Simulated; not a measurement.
input.yaml

```yaml
crystal:
  lattice:
    - [-1.9213693821, 1.9215388262, 1.3870751397]
    - [1.9215388262, -1.9213693821, 1.3870751397]
    - [3.5099327286, 3.5099327286, -1.3867648024]
  atoms:
    - { symbol: Nb, position: [0.0001905207, 0.9998094793, 0.0] }
    - { symbol: Nb, position: [0.7498094793, 0.2501905207, 0.5] }
hamiltonian:
  xc: revpbe
  pseudopotentials:
    kind: paw
    paw:
      Nb: "pseudopotentials/Nb.paw"
basis:
  ecutwfc: 420
  fft_grid_basis: typed
kpoints:
  mp_grid: { grid: [21, 21, 11], shift: [0, 0, 0] }
magnetization:
  spin_polarized: false
scf:
  occupations: { method: fermi_dirac, width: 0.1 }
output:
  write_density: true
  write_potential: true
  elf: true
  volumetric_format: npy
```

Output

```
Engine: dft, aarch64-unknown-linux-gnu
Pseudopotentials: kind: paw
Pseudopotential: Nb, paw, valence charge 13, recommended cutoff 420 eV (normal) 
Functional definition: revPBE
  parameter kappa = 1.245
  parameter beta = 0.06672455060314922
  exchange = pbe_x(kappa = kappa, mu = beta*pi^2/3)
  correlation = pbe_c(beta = beta)
Crystal: 2 atoms, lattice volume = 37.420 Å³
Basis set: ecut = 420 eV, 737 PW (Γ)
Bands: 17, of which v1, the nominal top of the filled ones, is band 13 counted from 1 (12 counted from 0)
Symmetry: 4 space group operations
Space group: C2/c (ITA 15), of the structure as read, at distance tolerance 3.3e-5 Å
k-points: 1276 of 4851
Non-local potential: Nb, projectors of the file, l = 0: 3, l = 1: 2, l = 2: 2, l = 3: 1
PAW form: soft (Blöchl's): semilocal exchange-correlation on the pseudo side does not see the compensation charge
PAW frozen core: Nb, regenerated for the run's functional, and the local potential with it (the file was generated under x = pbe(κ = 0.804, μ = 0.2195149727645171), c = pbe(β = 0.06672455060314922))
PAW one-centre angular grid: Nb, 590 points (default); XC on 64 Gauss nodes
Initial density: superposition of atomic densities (neutral atoms: chi_scale 0, normalization atom), corrected by the library's trained network
Initial wavefunctions: pseudopotential atomic-orbital guess
Functional: x = revpbe(κ = 1.245, μ = 0.2195149727645171), c = pbe(β = 0.06672455060314922)
SCF iter   1: F=—  HF=-9114.138807 eV  |F-HF|=—  |Δ(HF+E_count)|=         —  Δρ=3.96e-3  dr2=3.45e-3  ethr=1.77e-3  ⟨swp⟩=5.1  Hψ=94595  notcnv=0
SCF iter   2: F=—  HF=-9114.138940 eV  |F-HF|=—  |Δ(HF+E_count)|=   1.33e-4  Δρ=2.30e-3  dr2=1.26e-3  ethr=1.33e-5  ⟨swp⟩=1.6  Hψ=35820  notcnv=0
SCF iter   3: F=—  HF=-9114.138907 eV  |F-HF|=—  |Δ(HF+E_count)|=   3.28e-5  Δρ=2.90e-4  dr2=2.72e-5  ethr=4.86e-6  ⟨swp⟩=2.2  Hψ=29676  notcnv=0
SCF iter   4: F=—  HF=-9114.138899 eV  |F-HF|=—  |Δ(HF+E_count)|=   8.71e-6  Δρ=5.41e-5  dr2=6.56e-7  ethr=1.05e-7  ⟨swp⟩=2.0  Hψ=38050  notcnv=0
iter 5 did not close the SCF: its close was put off for the readings that it lacked (scf_convergence_deferred on its scf_iter line)
SCF iter   5: F=-9114.138899 eV  HF=-9114.138899 eV  |F-HF|=9.31e-9  |Δ(HF+E_count)|=   9.14e-8  Δρ=1.47e-5  dr2=4.64e-8  ethr=2.52e-9  ⟨swp⟩=2.5  Hψ=33914  notcnv=0
SCF iter   6: F=-9114.138899 eV  HF=-9114.138899 eV  |F-HF|=3.44e-10  |Δ(HF+E_count)|=   3.39e-9  Δρ=2.00e-6  dr2=9.18e-10  ethr=1.79e-10  ⟨swp⟩=1.0  Hψ=64388  notcnv=0
SCF 1 converged in 6 iterations: F = -9114.138899 eV  dr2 = 9.18e-10
SCF converged after 6 iterations
Free energy (F): -9114.138899 eV
Harris-Foulkes:  -9114.138899 eV  (|F-HF|=3.44e-10)
Internal energy: -9114.063241 eV  (E = F + TS)
E sigma→0 (E₀):  -9114.101070 eV
Entropy (-TS):   -0.075658 eV (-37.829 meV/atom)
Fermi energy:    17.257674 eV
--- Per-component energies (eV) ---
  E_band       = -153.920968
  E_kinetic    = 788.345792
  E_local      = -1438.296593  (includes V_loc(G=0)·N_el)
  E_nonlocal   = 238.439073
  E_hartree    = 448.484249
  E_xc         = -351.015556
  E_vxc        = -425.319457  (∫ρ·V_xc dr)
  E_paw        = -6156.167826  (= ΣΔE_a)
  E_vpaw       = -214.057438  (= ΣTr[D̂ρ^β])
  E_aug_tail   = 0.000015  (compensation charges beyond the density's cutoff)
  E_ewald      = -2643.728611
  E_core_change = -0.123784  (= ΣΔE_core)
  E_smearing   = -0.075658  (= −TS)
  E_closure    = 0.000000  (closes the sum)
  Σ components = -9114.138899   (vs F -9114.138899, Δ=0.00e0)
--- Band table (eV; the first three rows and the last of 1276) ---
  k-point 0: bands = ["-37.3503", "-37.1650", "-13.9692", "-13.0110", "-12.7888", "-12.7870", "-12.5899", "-12.5857", "11.2529", "13.6163", "16.3917", "16.5164", "18.0847", "18.2683", "18.4923", "19.1033", "19.1460"]
  k-point 1: bands = ["-37.3466", "-37.1688", "-13.9467", "-13.0074", "-12.8126", "-12.7951", "-12.5880", "-12.5850", "11.3274", "13.6186", "16.3749", "16.5181", "18.0083", "18.3025", "18.3566", "19.1333", "19.1401"]
  k-point 2: bands = ["-37.3358", "-37.1799", "-13.8807", "-12.9967", "-12.8868", "-12.8125", "-12.5836", "-12.5829", "11.5447", "13.6152", "16.3323", "16.5290", "17.8073", "17.9521", "18.4055", "19.1590", "19.2275"]
  k-point 1275: bands = ["-37.1603", "-37.1583", "-13.9032", "-13.8986", "-13.0607", "-13.0499", "-12.7156", "-12.7152", "13.5150", "13.5370", "15.1196", "15.1231", "18.9632", "18.9720", "20.2095", "20.2211", "22.1761"]
```

Timing: the run behind this (2 atoms in its input) took 20 s of wall time on 2 threads (processor not recorded). The program was a development build.
